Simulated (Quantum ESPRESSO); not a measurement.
**CuO: projected density of states with LDA+U**

The system is CuO.

```
Cu O
1.0
     2.83633    0.00000    0.00000
    -1.41816    2.45633    0.00000
     0.00000    0.00000    2.76811
Cu O
1 1
Direct
  0.00000 0.00000 0.00000
  0.66667 0.33333 0.50000
```

Measurements of this composition are mostly on another form, of space group No. 15.

```json
{"Program": "Quantum ESPRESSO 7.5", "Task": "projected density of states", "Functional": "LDA", "Potentials or basis": "SSSP 1.3 efficiency PBE", "Cutoff": "748 eV", "Density cutoff": "5987 eV", "k mesh": "11 × 11 × 10", "Occupations": "fermi-dirac, width 0.05 eV", "Spin": "no spin polarisation", "Hubbard terms": "Cu d U = 3 eV", "Hubbard projectors": "ortho-atomic", "Form of the LDA correlation": "PZ81", "Mixing beta": "0.3", "Most SCF iterations": "120", "SCF threshold": "4e-10 Ry", "Dos occupations": "tetrahedra_opt"}
```

| Quantity | Value |
| --- | --- |
| Pressure | -14.1 GPa |
| Band gap on the k mesh | none (metal or under the smearing width) |
| Loewdin charges | Cu +0.38; O -0.36 e |

Stress tensor (GPa, compression positive):
```
 -9.74   0.00   0.00
  0.00  -9.74   0.00
  0.00   0.00 -22.83
```

Levels at points of the mesh, in eV from the Fermi level:
```tsv
k point	band 7	band 8	band 9	band 10	band 11	band 12
(0.00, 0.00, 0.00)	-2.05	-0.16	-0.16	1.47	15.51	16.91
(0.00, 0.00, -0.50)	-1.97	-0.11	-0.11	7.42	7.93	21.23
```

States per cell in windows of 1 eV (zero at the Fermi level; states under -8 eV left out):
```
from (eV)  total  Cu#1 d wfc3  O#2 p wfc2  Cu#1 p wfc2  Cu#1 s wfc1  O#2 s wfc1
     -8.0   0.04         0.01        0.03         0.00         0.01        0.00
     -7.0   0.76         0.15        0.45         0.06         0.09        0.01
     -6.0   1.62         0.48        0.93         0.11         0.08        0.02
     -5.0   2.12         0.92        1.06         0.10         0.03        0.01
     -4.0   2.18         1.44        0.68         0.05         0.00        0.00
     -3.0   3.24         3.04        0.13         0.04         0.01        0.01
     -2.0   3.03         2.30        0.56         0.06         0.04        0.06
     -1.0   1.90         0.93        0.89         0.04         0.02        0.02
      0.0   0.96         0.42        0.53         0.01         0.00        0.00
      1.0   0.01         0.00        0.00         0.00         0.00        0.00
      2.0   0.04         0.00        0.01         0.01         0.01        0.01
      3.0   0.08         0.00        0.02         0.02         0.02        0.02
      4.0   0.16         0.00        0.04         0.05         0.03        0.04
      5.0   0.37         0.01        0.08         0.12         0.10        0.05
      6.0   1.00         0.03        0.19         0.36         0.34        0.06
      7.0   0.29         0.01        0.05         0.15         0.06        0.02
```

Eigenvalues of the final occupation matrices:
```tsv
site	spin	trace	eigenvalues
Cu 1 3d	each	4.75	0.89 0.89 0.98 0.98 0.99
```

Wall time 63 s on 1 thread of Intel(R) Xeon(R) Platinum 8259CL CPU @ 2.50GHz (Skylake/Cascade Lake) (shared host), peak memory 0.14 GiB.

Caveat: the potentials were made for another functional, which shifts forces and pressure; an odd number of electrons without spin polarisation forces a metal; a magnetic or distorted state may lie lower; the run has no spin polarisation; U without spin polarisation on a metal has little footing.
